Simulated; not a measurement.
Mg2Ge (antifluorite), relaxed with r2SCAN in a plane-wave code: it is cubic, Fm-3m (No. 225); conventional cell a = 6.366 Å, 21.50 Å³ an atom. Around Ge lie 8 Mg at 2.76 Å; around Mg lie 4 Ge at 2.76 Å. It was then strained (epitaxial in the plane normal to [111]), atoms relaxed again within the symmetry left. Unstrained, HSE06 gives 0.512 eV (Γ → X, 6×6×6 mesh), and the band edges keep their places in every row. The normal direction was relaxed to zero stress. Only one sign of strain is shown, since it lowers the symmetry, and equivalent edge states can then move with another slope on the other side. Stress is positive in compression. The values are computed, spin-unpolarised, and not measurements.

Axes as in this cell:
```yaml
crystal:
  lattice:
    - [0.00000, 3.18310, 3.18310]
    - [3.18310, 0.00000, 3.18310]
    - [3.18310, 3.18310, 0.00000]
  atoms:
    - { symbol: Ge, position: [0.00000, 0.00000, 0.00000] }
    - { symbol: Mg, position: [0.25000, 0.25000, 0.25000] }
    - { symbol: Mg, position: [0.75000, 0.75000, 0.75000] }
```

| strain (%) | ε | ΔE_g, HSE06 (eV) | Δin-plane stress (σ_xx − σ_xy), r2SCAN (GPa) |
| --- | --- | --- | --- |
| +1.0 | +0.0100 | -0.046 | -1.28 |
| +2.32 | +0.0232 | -0.116 | -2.80 |
| +3.0 | +0.0300 | -0.158 | -3.51 |
| +4.0 | +0.0400 | -0.223 | -4.47 |

Task: Fit ΔE_g = a x + b x² to these rows by least squares, with x = ε.

Result: The normal equations take Σx² = 3.138e-03, Σx³ = 1.045e-04, Σx⁴ = 3.670e-06, ΣxΔE = -1.681e-02 and Σx²ΔE = -5.660e-04, and give a = -4.26 eV, b = -33.1 eV; the largest residual is 0.001 eV.

Task: Fit the change of in-plane stress (σ_xx − σ_xy) in the same way.

Result: Δin-plane stress (σ_xx − σ_xy) = -133.1 x + (535) x² GPa. The slope, 133 GPa, is the biaxial modulus of the film.

Task: Predict the withheld row at +2.0 % (x = +0.0200).

Result: ΔE_g ≈ -4.26 × (+0.0200) + (-33.1) × (+0.0200)² = -0.098 eV, and Δin-plane stress (σ_xx − σ_xy) ≈ -2.45 GPa. The runs give -0.097 eV and -2.45 GPa, off by +0.001 eV and 0.00 GPa.

The runs are scalar-relativistic, without spin-orbit coupling.

Wall time of the runs with 3 atoms in the input: r2SCAN single point (6 runs), 1.4 to 6.2 s each on 2 to 4 threads; HSE06 single point (6 runs), 25 s to 1.8 min each on 2 to 4 threads, plus one NVIDIA H100 GPU for 4 of the runs. They ran on 2 to 4 threads of AMD EPYC 7R13 (Zen 3) or Intel Xeon 6975P-C (Granite Rapids), where recorded, plus one NVIDIA H100 GPU for 4 of the runs. The times give a sense of scale, and aren't a controlled comparison. Some hosts were shared, so the times are rough. The program was a development build.
